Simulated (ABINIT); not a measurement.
A run of ABINIT 10.8.3 (patched build) is set up as follows.

File run.abi:

```
# Pseudopotentials
pp_dirpath "./"
pseudos "Be.upf, C.upf"

# Structure
acell 7.6741877509 7.6741877509 7.6741877509
rprim
    -0.3833510957     0.3833510957     0.8402879714
     0.3833510957    -0.3833510957     0.8402879714
     0.3833510957     0.3833510957    -0.8402879714
ntypat 2
znucl 4 6
natom 4
typat 1 1 1 2
xred
     0.7500000000     0.2500000000     0.5000000000
     0.2500000000     0.7500000000     0.5000000000
     0.5000000000     0.5000000000     0.0000000000
     0.0000000000     0.0000000000     0.0000000000

# Plane-wave basis
ecut 1333.357926 eV

# k points
kptopt 1
ngkpt 9 9 9
nshiftk 1
shiftk 0.0 0.0 0.0

# Exchange and correlation
ixc -116133

# Bands and occupations
nband 12
occopt 3
tsmear 0.05 eV

# SCF cycle
nstep 100
tolvrs 1.0e-10

# Output
iomode 3
prtwf 0
prtden 0
prteig 0
prtebands 0
enunit 1
```

Potentials or basis: PseudoDojo NC SR PBEsol v0.4 stringent.

The run is started by

```console
$ abinit run.abi > log 2>&1
```

(1) Estimate the pressure.

(2) What does it give for the band gap on the k mesh?

Results:

(1) -21.3 GPa.

(2) none (metal or under the smearing width).

Caveat: so large a pressure means that the cell lies far from this level's equilibrium, or that cutoff or potentials fall short.

The PBEsol single point behind this (4 atoms in its input) took 3 min (wall time) on one thread of Arm Neoverse N1. The host was shared with other jobs, which can slow a run.
